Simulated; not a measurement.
## LaSe₂, relaxed from a AuTe2-type start to space group I4/mmm (read at 0.02 Å)

Level of theory: DFT, PBEsol, scalar-relativistic, no spin polarisation; plane waves to 420 eV with PAW datasets, 8×8×6 k-mesh, Gaussian smearing of 0.05 eV; PAW files: the program's generated set soft_2.

```
CELL_PARAMETERS angstrom
4.40756 -2.35619 -1.03259
4.40756 2.35619 -1.03259
-1.46051 0.00000 4.47010
ATOMIC_POSITIONS crystal
La 0.00000 0.00000 0.00000
Se 0.74965 0.74965 0.24963
Se 0.25035 0.25035 0.75037
```

The start was a prototype's sites filled with these elements, not a measured cell.

Cell and atoms are those of this level's equilibrium.

The cell has space group I4/mmm (read at 0.01 Å). In it the stress is 0.03, -0.02, 0.01, 0.00, 0.00, 0.00 GPa and the largest force component 0.008 eV/Å. Each change below starts from this cell, without further relaxation. Stress is in GPa, positive in compression, in the order xx, yy, zz, yz, xz, xy; energies are counted from the cell above and are free energies with the smearing's entropy, which match forces and stress in a metal.

Question: What happens when atom 1 (La) is moved by 0.05 Å along z?

Answer: The energy changes by 5.2 meV per cell, and the force on it along the shift is -0.210 eV/Å (−F/u = 4.21 eV/Å²). Stress: 0.06, -0.02, 0.10, 0.00, 0.02, 0.00.
| atom | Fx (eV/Å) | Fy | Fz |
| --- | --- | --- | --- |
| La1 | 0.001 | 0.000 | -0.210 |
| Se2 | -0.016 | 0.000 | 0.095 |
| Se3 | 0.015 | 0.000 | 0.115 |

Question: What stress follows from an engineering strain of -2 % in yz, atoms carried along?

Answer: -0.01, 0.04, 0.04, -0.87, -0.04, 0.49 GPa; the energy changes by -4.2 meV per cell.
```
atom  Fx (eV/Å)      Fy      Fz
 La1      0.000   0.000   0.000
 Se2      0.003   0.035   0.004
 Se3     -0.003  -0.035  -0.004
```
The stress changes with the wrong sign for a stable crystal (a clamped-atom constant of about -43 GPa), so the cell is unstable against this strain on this mesh; in a metal a finer mesh can change the sign.

Scalar-relativistic only: spin–orbit splittings of the heavy atoms' levels are missing. The cell is a metal with an odd number of electrons, and spin polarisation wasn't tried. A displaced or strained copy of the relaxed cell lay 1.3 meV/atom lower, so the structure isn't a true minimum at this level, unless the mesh, which matters in a metal, makes it so.

Cost: 3 timed runs behind this (PBEsol single point; inputs of 3 atoms) took 10 to 26 s of wall time each, on 4 threads (processor not recorded). The program was a development build.
